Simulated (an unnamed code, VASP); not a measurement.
## One calculation of TlBr, two programs

```
Tl Br
1.0
     3.96095    0.00000    0.00000
     0.00000    3.99491    0.00000
     0.00000    0.00000    3.99491
Tl Br
1 1
Cartesian
  0.0000 0.0000 0.0000
  1.9805 1.9975 1.9975
```

Change from the starting cell: uniaxial_x strain -0.9%.

Alike in both runs: task single point; functional PBE; k mesh 6 × 6 × 6; occupations fermi-dirac, width 0.02 eV; no spin polarisation.

|  | VASP | unnamed code |
| --- | --- | --- |
| version | VASP 6.6.1 | unnamed code |
| potentials or method | VASP PAW PBE potentials, release 64 (Tl_d, Br) | plane waves, PAW |
| plane-wave cutoff (eV) | 520 | 420 |
| valence electrons in the cell | 20 | 20 |

|  | VASP | unnamed code | unnamed code less VASP |
| --- | --- | --- | --- |
| gap on the k mesh at the Fermi level (eV) | 1.83 | 1.82 | -0.006 |
| pressure (GPa) | 1.1 | 1.2 | +0.03 |
| largest component of the traceless stress (GPa) | 0.14 | 0.14 | 0.000 |

Caveats: spin-orbit coupling is left out, which as a rule narrows the gap of such compounds by several tenths of an eV. A k mesh can miss the band edges.

Cost of the runs:

|  | VASP | unnamed code |
| --- | --- | --- |
| wall time | not given | 4.5 s |
| run on | 1 core | 4 threads |
| processor | Intel Xeon Platinum 8559C (Emerald Rapids) | not recorded |
| launch command | `mpirun -np 1 vasp_std > vasp.out` | `dft run input.yaml --threads 4 --pin off --max-ram 3686MiB --backend cpu --events-out ev --progress --plain --runs-dir out` |

Each run was timed once on a host shared with other jobs, which can slow it. A time includes anything else that the run computed. The unnamed code was a development build. These times show the scale of the cost.
